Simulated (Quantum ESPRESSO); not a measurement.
Write the native input for Quantum ESPRESSO 7.5 that does the following.

```yaml
Task: band structure
Functional: PBE
Potentials_or_basis: SSSP 1.3 efficiency PBE
Cutoff: 748 eV
Density_cutoff: 5987 eV
k_mesh: 7 × 7 × 10
Occupations: fermi-dirac, width 0.05 eV
Spin: no spin polarisation
Mixing_beta: 0.5
Most_SCF_iterations: 120
SCF_threshold: 4e-10 Ry
```

The system is MgSe.

```
Mg Se
1.0
     4.49026    0.00000    0.00000
    -2.24513    3.88868    0.00000
     0.00000    0.00000    2.75881
Mg Se
1 1
Direct
  0.00000 0.00000 0.00000
  0.66667 0.33333 0.50000
```

The cell was built by a generator and needn't be a form met in nature.

The input as run:

pw.in

```
&CONTROL
  calculation = 'scf'
  prefix = 'pwscf'
  outdir = './tmp'
  pseudo_dir = './pseudo'
  tprnfor = .true.
  tstress = .true.
  disk_io = 'low'
/
&SYSTEM
  ibrav = 0
  nat = 2
  ntyp = 2
  ecutwfc = 55
  ecutrho = 440
  nbnd = 9
  occupations = 'smearing'
  smearing = 'fd'
  degauss = 0.00367493
/
&ELECTRONS
  conv_thr = 4d-10
  electron_maxstep = 120
  mixing_beta = 0.5
/
ATOMIC_SPECIES
Mg    24.3050 Mg.pbe-n-kjpaw_psl.0.3.0.UPF
Se    78.9710 Se_pbe_v1.uspp.F.UPF
CELL_PARAMETERS angstrom
   4.4902595100    0.0000000000    0.0000000000
  -2.2451297500    3.8886788000    0.0000000000
   0.0000000000    0.0000000000    2.7588116000
ATOMIC_POSITIONS angstrom
Mg     0.0000000000    0.0000000000    0.0000000000
Se     2.2451297791    1.2962262537    1.3794058000
K_POINTS automatic
7 7 10 0 0 0
```

bands.in

```
&CONTROL
  calculation = 'bands'
  prefix = 'pwscf'
  outdir = './tmp'
  pseudo_dir = './pseudo'
  disk_io = 'low'
  verbosity = 'high'
/
&SYSTEM
  ibrav = 0
  nat = 2
  ntyp = 2
  ecutwfc = 55
  ecutrho = 440
  nbnd = 9
  occupations = 'smearing'
  smearing = 'fd'
  degauss = 0.00367493
/
&ELECTRONS
  conv_thr = 1d-08
  electron_maxstep = 120
  mixing_beta = 0.5
  diago_full_acc = .true.
/
ATOMIC_SPECIES
Mg    24.3050 Mg.pbe-n-kjpaw_psl.0.3.0.UPF
Se    78.9710 Se_pbe_v1.uspp.F.UPF
CELL_PARAMETERS angstrom
   4.4902595100    0.0000000000    0.0000000000
  -2.2451297500    3.8886788000    0.0000000000
   0.0000000000    0.0000000000    2.7588116000
ATOMIC_POSITIONS angstrom
Mg     0.0000000000    0.0000000000    0.0000000000
Se     2.2451297791    1.2962262537    1.3794058000
K_POINTS crystal
60
 0.0000000000  0.0000000000  0.0000000000 1
 0.1000000000  0.0000000000  0.0000000000 1
 0.2000000000  0.0000000000  0.0000000000 1
 0.3000000000  0.0000000000  0.0000000000 1
 0.4000000000  0.0000000000  0.0000000000 1
 0.5000000000  0.0000000000  0.0000000000 1
 0.4444444444  0.1111111111  0.0000000000 1
 0.3888888889  0.2222222222  0.0000000000 1
 0.3333333333  0.3333333333  0.0000000000 1
 0.2777777778  0.2777777778  0.0000000000 1
 0.2222222222  0.2222222222  0.0000000000 1
 0.1666666667  0.1666666667  0.0000000000 1
 0.1111111111  0.1111111111  0.0000000000 1
 0.0555555556  0.0555555556  0.0000000000 1
 0.0000000000  0.0000000000  0.0000000000 1
 0.0000000000  0.0000000000  0.0625000000 1
 0.0000000000  0.0000000000  0.1250000000 1
 0.0000000000  0.0000000000  0.1875000000 1
 0.0000000000  0.0000000000  0.2500000000 1
 0.0000000000  0.0000000000  0.3125000000 1
 0.0000000000  0.0000000000  0.3750000000 1
 0.0000000000  0.0000000000  0.4375000000 1
 0.0000000000  0.0000000000  0.5000000000 1
 0.0833333333  0.0000000000  0.5000000000 1
 0.1666666667  0.0000000000  0.5000000000 1
 0.2500000000  0.0000000000  0.5000000000 1
 0.3333333333  0.0000000000  0.5000000000 1
 0.4166666667  0.0000000000  0.5000000000 1
 0.5000000000  0.0000000000  0.5000000000 1
 0.4444444444  0.1111111111  0.5000000000 1
 0.3888888889  0.2222222222  0.5000000000 1
 0.3333333333  0.3333333333  0.5000000000 1
 0.2857142857  0.2857142857  0.5000000000 1
 0.2380952381  0.2380952381  0.5000000000 1
 0.1904761905  0.1904761905  0.5000000000 1
 0.1428571429  0.1428571429  0.5000000000 1
 0.0952380952  0.0952380952  0.5000000000 1
 0.0476190476  0.0476190476  0.5000000000 1
 0.0000000000  0.0000000000  0.5000000000 1
 0.5000000000  0.0000000000  0.5000000000 1
 0.5000000000  0.0000000000  0.4500000000 1
 0.5000000000  0.0000000000  0.4000000000 1
 0.5000000000  0.0000000000  0.3500000000 1
 0.5000000000  0.0000000000  0.3000000000 1
 0.5000000000  0.0000000000  0.2500000000 1
 0.5000000000  0.0000000000  0.2000000000 1
 0.5000000000  0.0000000000  0.1500000000 1
 0.5000000000  0.0000000000  0.1000000000 1
 0.5000000000  0.0000000000  0.0500000000 1
 0.5000000000  0.0000000000  0.0000000000 1
 0.3333333333  0.3333333333  0.0000000000 1
 0.3333333333  0.3333333333  0.0555555556 1
 0.3333333333  0.3333333333  0.1111111111 1
 0.3333333333  0.3333333333  0.1666666667 1
 0.3333333333  0.3333333333  0.2222222222 1
 0.3333333333  0.3333333333  0.2777777778 1
 0.3333333333  0.3333333333  0.3333333333 1
 0.3333333333  0.3333333333  0.3888888889 1
 0.3333333333  0.3333333333  0.4444444444 1
 0.3333333333  0.3333333333  0.5000000000 1
```

Potentials or basis: SSSP 1.3 efficiency PBE.

Run with:

```console
$ OMP_NUM_THREADS=1 pw.x -in pw.in > pw.out
$ OMP_NUM_THREADS=1 pw.x -in bands.in > bands.out
```

Results of the run:

| Property | Result |
| --- | --- |
| Pressure | 2.7 GPa |
| Band gap on the k mesh | none (metal or under the smearing width) |

Caveat: some levels on the path didn't converge.

Wall time 48 s on 1 thread of Arm Neoverse V2 (shared host), peak memory 0.23 GiB.
